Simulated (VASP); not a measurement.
Write the native input for VASP 6.6.1 that does the following.

```yaml
Task: relaxation of cell and atoms
Functional: PBE
Potentials_or_basis: VASP PAW PBE potentials, release 64 (Rh_pv)
Cutoff: 520 eV
k_mesh: 20 × 20 × 6
Occupations: methfessel-paxton, width 0.1 eV
Spin: no spin polarisation
Dipole_correction: no
Further_INCAR_settings: ALGO = Normal; EDIFF = 1e-06; IBRION = 2; EDIFFG = -0.01; NSW = 90; ISIF = 3
```

The structure of Rh (an interface model) lies in POSCAR:

```
Rh
1.0
    2.7076391100      0.0000000000      0.0000000000
   -1.3538195600      2.3448842800      0.0000000000
    0.0000000000      0.0000000000     13.2646644600
Rh
6
Direct
    0.0000000000      0.0000000000      0.0000000000
    0.3333330000      0.6666670000      0.1666667200
    0.6666670000      0.3333330000      0.3333334400
    0.0000000000      0.0000000000      0.5000001500
    0.6666670000      0.3333330000      0.6666668700
    0.3333330000      0.6666670000      0.8333335900
```

The cell was built by a generator and needn't be a form met in nature.

One way to write it, as run:

INCAR

```
SYSTEM = Rh
PREC = Accurate
ENCUT = 520
EDIFF = 1E-6
ISMEAR = 1
SIGMA = 0.1
LREAL = .FALSE.
LASPH = .TRUE.
NELM = 120
ALGO = Normal
ISIF = 3
LWAVE = .FALSE.
LCHARG = .FALSE.
GGA = PE
IBRION = 2
NSW = 90
EDIFFG = -0.01
LATTICE_CONSTRAINTS = .FALSE. .FALSE. .TRUE.
KPAR = 2
```

KPOINTS

```
Automatic mesh
0
G
  20 20 6
  0 0 0
```

Potentials or basis: VASP PAW PBE potentials, release 64 (Rh_pv).

The run is started by

```console
$ cat potpaw_PBE.64/Rh_pv/POTCAR > POTCAR
$ mpirun -np 2 vasp_std > vasp.out
```

It gave:

```json
{"Relaxed volume": "14.05 Å³/atom", "Relaxed cell": "a = 2.708 Å, b = 2.708 Å, c = 13.276 Å, α = 90.00°, β = 90.00°, γ = 120.00°", "Space group after relaxing (to 0.05 Å)": "P6_3/mmc (No. 194)", "Energy gained by relaxing": "0.4 meV/atom", "Ionic steps": "5", "Pressure after relaxing": "0.2 GPa", "Band gap on the k mesh": "none (metal or under the smearing width)"}
```

Run time: 9.1 min on 2 MPI ranks on Intel(R) Xeon(R) 6975P-C (Granite Rapids) (shared host), peak memory 0.59 GiB a rank.
